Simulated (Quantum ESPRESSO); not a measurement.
# CdO (P6_3mc) in Quantum ESPRESSO: further runs

Aim: see how the results for CdO move with the level of theory and the settings. Levels: PBE, LDA. Tasks: single point.

All numbers are computed with Quantum ESPRESSO 7.5; they aren't measurements. Logs are shortened: lines on timing, memory, paths and dates and some standing lists are left out, and cuts for length are marked.

## Step 1: The structure

It takes space group P6_3mc (No. 186, hexagonal). The conventional cell has a = 3.174 Å, b = 3.174 Å, c = 5.113 Å, α = 90.00°, β = 90.00°, γ = 120.00°. Around Cd (site symmetry 3m) lie 4 O at 1.93 to 1.94 Å. O (site symmetry 3m) is surrounded by 4 Cd at 1.93 to 1.94 Å.

Measurements of this composition are mostly on another form, of space group No. 225.

## Step 2: Single point, PBE

Contents of pw.in:

```
&CONTROL
  calculation = 'scf'
  prefix = 'pwscf'
  outdir = './tmp'
  pseudo_dir = './pseudo'
  tprnfor = .true.
  tstress = .true.
  disk_io = 'nowf'
/
&SYSTEM
  ibrav = 0
  nat = 4
  ntyp = 2
  ecutwfc = 45
  ecutrho = 360
  nbnd = 26
  occupations = 'smearing'
  smearing = 'fd'
  degauss = 0.00367493
/
&ELECTRONS
  conv_thr = 8d-10
  electron_maxstep = 120
  mixing_beta = 0.5
/
ATOMIC_SPECIES
Cd   112.4140 cd_pbe_v1.uspp.F.UPF
O     15.9990 o_pbe_v1.2.uspp.F.UPF
CELL_PARAMETERS angstrom
   3.1740000000    0.0000000000    0.0000000000
  -1.5870000000    2.7487646316    0.0000000000
   0.0000000000    0.0000000000    5.1130000000
ATOMIC_POSITIONS crystal
Cd     0.3333333333    0.6666666667    0.0000000000
Cd     0.6666666667    0.3333333333    0.5000000000
O      0.3333333333    0.6666666667    0.3800000000
O      0.6666666667    0.3333333333    0.8800000000
K_POINTS automatic
8 8 5 0 0 0
```

Potentials or basis: GBRV 1.5 PBE.

On the command line:

```
> OMP_NUM_THREADS=1 pw.x -in pw.in > pw.out
```

pw.out:

```text
This program is part of the open-source Quantum ESPRESSO suite
     for quantum simulation of materials; please cite
         "P. Giannozzi et al., J. Phys.:Condens. Matter 21 395502 (2009);
         "P. Giannozzi et al., J. Phys.:Condens. Matter 29 465901 (2017);
         "P. Giannozzi et al., J. Chem. Phys. 152 154105 (2020);
     in publications or presentations arising from this work. More details at

     Message from routine setup:
     using ibrav=0 with symmetry is DISCOURAGED, use correct ibrav instead

     G-vector sticks info
     --------------------
     sticks:   dense  smooth     PW     G-vecs:    dense   smooth      PW
     Sum         889     439    139                34751    12299    2069

     Using Slab Decomposition

     bravais-lattice index     =            0
     lattice parameter (alat)  =       5.9980  a.u.
     unit-cell volume          =     301.0349 (a.u.)^3
     number of atoms/cell      =            4
     number of atomic types    =            2
     number of electrons       =        36.00
     number of Kohn-Sham states=           26
     kinetic-energy cutoff     =      45.0000  Ry
     charge density cutoff     =     360.0000  Ry
     scf convergence threshold =      8.0E-10
     mixing beta               =       0.5000
     number of iterations used =            8  plain     mixing
     Exchange-correlation= SLA  PW   PBE  PBE
                           (   1   4   3   4   0   0   0)

     celldm(1)=   5.997991  celldm(2)=   0.000000  celldm(3)=   0.000000
     celldm(4)=   0.000000  celldm(5)=   0.000000  celldm(6)=   0.000000

     crystal axes: (cart. coord. in units of alat)
               a(1) = (   1.000000   0.000000   0.000000 )
               a(2) = (  -0.500000   0.866025   0.000000 )
               a(3) = (   0.000000   0.000000   1.610901 )

     reciprocal axes: (cart. coord. in units 2 pi/alat)
               b(1) = (  1.000000  0.577350 -0.000000 )
               b(2) = (  0.000000  1.154701  0.000000 )
               b(3) = (  0.000000 -0.000000  0.620771 )

     PseudoPot. # 1 for Cd read from file:
     cd_pbe_v1.uspp.F.UPF
     Pseudo is Ultrasoft + core correction, Zval = 12.0
     Generated by new atomic code, or converted to UPF format
     Using radial grid of  889 points,  6 beta functions with:
                l(1) =   0
                l(2) =   0
                l(3) =   1
                l(4) =   1
                l(5) =   2
                l(6) =   2
     Q(r) pseudized with  6 coefficients,  rinner =    1.000   1.000   1.000
                                                       1.000   1.000

     PseudoPot. # 2 for O  read from file:
     o_pbe_v1.2.uspp.F.UPF
     Pseudo is Ultrasoft + core correction, Zval =  6.0
     Generated by new atomic code, or converted to UPF format
     Using radial grid of  737 points,  5 beta functions with:
                l(1) =   0
                l(2) =   0
                l(3) =   1
                l(4) =   1
                l(5) =   2
     Q(r) pseudized with  8 coefficients,  rinner =    0.900   0.900   0.900
                                                       0.900   0.900

     atomic species   valence    mass     pseudopotential
     Cd               12.00   112.41400     Cd( 1.00)
     O                 6.00    15.99900     O ( 1.00)

     12 Sym. Ops. (no inversion) found ( 6 have fractional translation)

   Cartesian axes

     site n.     atom                  positions (alat units)
         1        Cd     tau(   1) = (  -0.0000000   0.5773503   0.0000000  )
         2        Cd     tau(   2) = (   0.5000000   0.2886751   0.8054505  )
         3        O      tau(   3) = (  -0.0000000   0.5773503   0.6121424  )
         4        O      tau(   4) = (   0.5000000   0.2886751   1.4175929  )

     number of k points=    30  Fermi-Dirac smearing, width (Ry)=  0.0037
                       cart. coord. in units 2pi/alat
        k(    1) = (   0.0000000   0.0000000   0.0000000), wk =   0.0062500
        k(    2) = (   0.0000000   0.0000000   0.1241541), wk =   0.0125000
        k(    3) = (   0.0000000   0.0000000   0.2483082), wk =   0.0125000
        k(    4) = (   0.0000000   0.1443376   0.0000000), wk =   0.0375000
        k(    5) = (   0.0000000   0.1443376   0.1241541), wk =   0.0750000
        k(    6) = (   0.0000000   0.1443376   0.2483082), wk =   0.0750000
[... 22 lines left out ...]
        k(   29) = (   0.2500000   0.5773503   0.1241541), wk =   0.0750000
        k(   30) = (   0.2500000   0.5773503   0.2483082), wk =   0.0750000

     Dense  grid:    34751 G-vectors     FFT dimensions: (  40,  40,  60)

     Smooth grid:    12299 G-vectors     FFT dimensions: (  25,  25,  48)

     Initial potential from superposition of free atoms

     starting charge      34.9999, renormalised to      36.0000

     negative rho (up, down):  4.430E-02 0.000E+00
     Starting wfcs are   26 randomized atomic wfcs

     Self-consistent Calculation

     iteration #  1     ecut=    45.00 Ry     beta= 0.50
     Davidson diagonalization with overlap
     ethr =  1.00E-02,  avg # of iterations =  4.3

     negative rho (up, down):  4.412E-02 0.000E+00

     total energy              =    -293.44329562 Ry
     estimated scf accuracy    <       0.58218908 Ry

     iteration #  2     ecut=    45.00 Ry     beta= 0.50
     Davidson diagonalization with overlap
     ethr =  1.62E-03,  avg # of iterations =  2.0
[... 10 lines left out ...]
     negative rho (up, down):  4.647E-02 0.000E+00

     total energy              =    -293.66275091 Ry
     estimated scf accuracy    <       0.00367702 Ry

     iteration #  4     ecut=    45.00 Ry     beta= 0.50
     Davidson diagonalization with overlap
     c_bands:  1 eigenvalues not converged
     ethr =  1.02E-05,  avg # of iterations =  4.9

     negative rho (up, down):  4.646E-02 0.000E+00

     total energy              =    -293.66355443 Ry
     estimated scf accuracy    <       0.00016527 Ry

     iteration #  5     ecut=    45.00 Ry     beta= 0.50
     Davidson diagonalization with overlap
     ethr =  4.59E-07,  avg # of iterations =  5.2
[... 33 lines left out ...]
     iteration #  9     ecut=    45.00 Ry     beta= 0.50
     Davidson diagonalization with overlap
     ethr =  2.21E-11,  avg # of iterations =  3.0

     negative rho (up, down):  4.672E-02 0.000E+00

     End of self-consistent calculation

          k = 0.0000 0.0000 0.0000 (  1545 PWs)   bands (ev):

    -6.4408  -5.7859   4.2924   4.2924   4.3660   4.6676   4.6676   6.0039
     6.3541   6.3541   6.9571   6.9571   7.9712  12.6687  12.6687  13.1517
    13.5406  13.9585  13.9585  18.6200  20.9570  27.6878  27.7572  27.7572
    28.6294  28.6294

          k = 0.0000 0.0000 0.1242 (  1527 PWs)   bands (ev):

    -6.3719  -5.8403   4.3107   4.3107   4.3332   4.6124   4.6124   5.3758
     6.4311   6.4311   6.9230   6.9230   8.9073  12.5731  12.7838  12.7838
    13.8299  13.8299  14.2823  17.9758  21.5738  26.5119  27.6843  27.6843
    28.3283  28.3283
[... 190 lines left out ...]
          k = 0.2500 0.5774 0.2483 (  1524 PWs)   bands (ev):

    -5.6543  -5.6296   4.5751   4.7364   4.8681   5.2707   5.8567   5.8679
     6.5113   6.5652   7.7439   7.8524   8.6075   8.8006   9.8766  10.6547
    11.6732  11.9493  20.5870  20.7734  21.6520  22.2772  23.2569  23.8467
    27.6880  29.5009

     the Fermi energy is    13.9876 ev

!    total energy              =    -293.66368212 Ry
     estimated scf accuracy    <          2.6E-10 Ry
     smearing contrib. (-TS)   =      -0.00006201 Ry
     internal energy E=F+TS    =    -293.66362010 Ry

     The total energy is F=E-TS. E is the sum of the following terms:
     one-electron contribution =     -32.42731907 Ry
     hartree contribution      =      55.75090198 Ry
     xc contribution           =     -94.47004766 Ry
     ewald contribution        =    -222.51715535 Ry

     convergence has been achieved in   9 iterations

     negative rho (up, down):  4.672E-02 0.000E+00

     Forces acting on atoms (cartesian axes, Ry/au):

     atom    1 type  1   force =     0.00000000    0.00000000    0.00001500
     atom    2 type  1   force =     0.00000000    0.00000000    0.00001500
     atom    3 type  2   force =    -0.00000000   -0.00000000   -0.00001500
     atom    4 type  2   force =     0.00000000    0.00000000   -0.00001500

     Total force =     0.000030     Total SCF correction =     0.000004
     SCF correction compared to forces is large: reduce conv_thr to get better values

     Computing stress (Cartesian axis) and pressure

     negative rho (up, down):  4.672E-02 0.000E+00
          total   stress  (Ry/bohr**3)                   (kbar)     P=     1054.24
   0.00727153   0.00000000  -0.00000000         1069.68        0.00       -0.00
   0.00000000   0.00727153  -0.00000000            0.00     1069.68       -0.00
   0.00000000   0.00000000   0.00695671            0.00        0.00     1023.37

=------------------------------------------------------------------------------=
   JOB DONE.
=------------------------------------------------------------------------------=
```

Wall time 27 s (1 thread of Arm Neoverse V1, shared host); peak memory 0.17 GiB.

Results:

| Item | Value |
| --- | --- |
| Free energy | -3995.4979 eV |
| Pressure | 105.4 GPa |
| Band gap on the k mesh | none (metal or under the smearing width) |

Levels at points of the mesh, in eV from the Fermi level:
```tsv
k point	band 14	band 15	band 16	band 17	band 18	band 19	band 20	band 21	band 22	band 23
(0.00, 0.00, 0.00)	-1.32	-1.32	-0.84	-0.45	-0.03	-0.03	4.63	6.97	13.70	13.77
(0.00, -0.50, 0.00)	-5.25	-4.12	-3.59	-1.85	-1.48	5.15	5.84	7.31	9.35	10.80
```

Caveat: the pressure on the cell as given is tens of GPa.

## Step 3: Single point, LDA

pw.in, as its differences from that of step 2:

```diff
@@ -26,4 +26,4 @@
 ATOMIC_SPECIES
-Cd   112.4140 cd_pbe_v1.uspp.F.UPF
-O     15.9990 o_pbe_v1.2.uspp.F.UPF
+Cd   112.4140 cd_lda_v1.uspp.F.UPF
+O     15.9990 o_lda_v1.2.uspp.F.UPF
 CELL_PARAMETERS angstrom
```

Potentials or basis: GBRV 1.5 LDA.

On the command line:

```
> OMP_NUM_THREADS=1 pw.x -in pw.in > pw.out
```

pw.out:

```text
This program is part of the open-source Quantum ESPRESSO suite
     for quantum simulation of materials; please cite
         "P. Giannozzi et al., J. Phys.:Condens. Matter 21 395502 (2009);
         "P. Giannozzi et al., J. Phys.:Condens. Matter 29 465901 (2017);
         "P. Giannozzi et al., J. Chem. Phys. 152 154105 (2020);
     in publications or presentations arising from this work. More details at

     Message from routine setup:
     using ibrav=0 with symmetry is DISCOURAGED, use correct ibrav instead

     G-vector sticks info
     --------------------
     sticks:   dense  smooth     PW     G-vecs:    dense   smooth      PW
     Sum         889     439    139                34751    12299    2069

     Using Slab Decomposition

     bravais-lattice index     =            0
     lattice parameter (alat)  =       5.9980  a.u.
     unit-cell volume          =     301.0349 (a.u.)^3
     number of atoms/cell      =            4
     number of atomic types    =            2
     number of electrons       =        36.00
     number of Kohn-Sham states=           26
     kinetic-energy cutoff     =      45.0000  Ry
     charge density cutoff     =     360.0000  Ry
     scf convergence threshold =      8.0E-10
     mixing beta               =       0.5000
     number of iterations used =            8  plain     mixing
     Exchange-correlation= SLA  PZ   NOGX NOGC
                           (   1   1   0   0   0   0   0)

     celldm(1)=   5.997991  celldm(2)=   0.000000  celldm(3)=   0.000000
     celldm(4)=   0.000000  celldm(5)=   0.000000  celldm(6)=   0.000000

     crystal axes: (cart. coord. in units of alat)
               a(1) = (   1.000000   0.000000   0.000000 )
               a(2) = (  -0.500000   0.866025   0.000000 )
               a(3) = (   0.000000   0.000000   1.610901 )

     reciprocal axes: (cart. coord. in units 2 pi/alat)
               b(1) = (  1.000000  0.577350 -0.000000 )
               b(2) = (  0.000000  1.154701  0.000000 )
               b(3) = (  0.000000 -0.000000  0.620771 )

     PseudoPot. # 1 for Cd read from file:
     cd_lda_v1.uspp.F.UPF
     Pseudo is Ultrasoft + core correction, Zval = 12.0
     Generated by new atomic code, or converted to UPF format
     Using radial grid of  889 points,  6 beta functions with:
                l(1) =   0
                l(2) =   0
                l(3) =   1
                l(4) =   1
                l(5) =   2
[... 30 lines left out ...]

     number of k points=    30  Fermi-Dirac smearing, width (Ry)=  0.0037
                       cart. coord. in units 2pi/alat
        k(    1) = (   0.0000000   0.0000000   0.0000000), wk =   0.0062500
        k(    2) = (   0.0000000   0.0000000   0.1241541), wk =   0.0125000
        k(    3) = (   0.0000000   0.0000000   0.2483082), wk =   0.0125000
        k(    4) = (   0.0000000   0.1443376   0.0000000), wk =   0.0375000
        k(    5) = (   0.0000000   0.1443376   0.1241541), wk =   0.0750000
        k(    6) = (   0.0000000   0.1443376   0.2483082), wk =   0.0750000
[... 22 lines left out ...]
        k(   29) = (   0.2500000   0.5773503   0.1241541), wk =   0.0750000
        k(   30) = (   0.2500000   0.5773503   0.2483082), wk =   0.0750000

     Dense  grid:    34751 G-vectors     FFT dimensions: (  40,  40,  60)

     Smooth grid:    12299 G-vectors     FFT dimensions: (  25,  25,  48)

     Initial potential from superposition of free atoms

     starting charge      34.9999, renormalised to      36.0000

     negative rho (up, down):  4.101E-02 0.000E+00
     Starting wfcs are   26 randomized atomic wfcs

     Self-consistent Calculation

     iteration #  1     ecut=    45.00 Ry     beta= 0.50
     Davidson diagonalization with overlap
     ethr =  1.00E-02,  avg # of iterations =  4.3

     negative rho (up, down):  4.068E-02 0.000E+00
[... 19 lines left out ...]
     total energy              =    -293.33554443 Ry
     estimated scf accuracy    <       0.00321866 Ry

     iteration #  4     ecut=    45.00 Ry     beta= 0.50
     Davidson diagonalization with overlap
     c_bands:  1 eigenvalues not converged
     ethr =  8.94E-06,  avg # of iterations =  4.5

     negative rho (up, down):  4.234E-02 0.000E+00

     total energy              =    -293.33625125 Ry
     estimated scf accuracy    <       0.00008086 Ry
[... 37 lines left out ...]
     iteration #  9     ecut=    45.00 Ry     beta= 0.50
     Davidson diagonalization with overlap
     ethr =  3.37E-11,  avg # of iterations =  2.0

     negative rho (up, down):  4.254E-02 0.000E+00

     End of self-consistent calculation

          k = 0.0000 0.0000 0.0000 (  1545 PWs)   bands (ev):

    -6.6412  -5.9444   3.8668   3.8668   3.9412   4.2431   4.2431   5.5074
     5.9650   5.9650   6.5835   6.5835   7.5856  12.2638  12.2638  12.6570
    13.1432  13.5733  13.5733  18.0295  20.4082  27.0337  27.1110  27.1110
    27.9651  27.9651
[... 199 lines left out ...]
    -5.8040  -5.7777   4.1304   4.2902   4.4344   4.8384   5.4322   5.4432
     6.1169   6.1746   7.3773   7.4973   8.1669   8.3704   9.4376  10.2173
    11.2562  11.5358  20.0300  20.2251  21.0851  21.7026  22.6516  23.2413
    27.0651  28.8815

     the Fermi energy is    13.6001 ev

!    total energy              =    -293.33640404 Ry
     estimated scf accuracy    <          3.3E-10 Ry
     smearing contrib. (-TS)   =      -0.00006463 Ry
     internal energy E=F+TS    =    -293.33633941 Ry

     The total energy is F=E-TS. E is the sum of the following terms:
     one-electron contribution =     -32.60395845 Ry
     hartree contribution      =      55.19617603 Ry
     xc contribution           =     -93.41140164 Ry
     ewald contribution        =    -222.51715535 Ry

     convergence has been achieved in   9 iterations

     negative rho (up, down):  4.254E-02 0.000E+00

     Forces acting on atoms (cartesian axes, Ry/au):

     atom    1 type  1   force =    -0.00000000   -0.00000000    0.00017988
     atom    2 type  1   force =     0.00000000    0.00000000    0.00017988
     atom    3 type  2   force =     0.00000000    0.00000000   -0.00017988
     atom    4 type  2   force =    -0.00000000   -0.00000000   -0.00017988

     Total force =     0.000360     Total SCF correction =     0.000017

     Computing stress (Cartesian axis) and pressure

     negative rho (up, down):  4.254E-02 0.000E+00
          total   stress  (Ry/bohr**3)                   (kbar)     P=      884.65
   0.00611329   0.00000000  -0.00000000          899.30        0.00       -0.00
   0.00000000   0.00611329  -0.00000000            0.00      899.30       -0.00
   0.00000000   0.00000000   0.00581466            0.00        0.00      855.37

=------------------------------------------------------------------------------=
   JOB DONE.
=------------------------------------------------------------------------------=
```

Wall time 26 s (1 thread of Arm Neoverse V1, shared host); peak memory 0.17 GiB.

Results:

```yaml
Free_energy: -3991.0451 eV
Pressure: 88.5 GPa
Largest_force: 0.005 eV/Å
Band_gap_on_the_k_mesh: none (metal or under the smearing width)
```

Forces in eV/Å, atoms in the order of the input:
```
Cd   0.000  0.000  0.005
Cd   0.000  0.000  0.005
O    0.000  0.000 -0.005
O    0.000  0.000 -0.005
```

Stress tensor (GPa, compression positive):
```
89.93  0.00  0.00
 0.00 89.93  0.00
 0.00  0.00 85.54
```

Caveat: the pressure on the cell as given is tens of GPa.
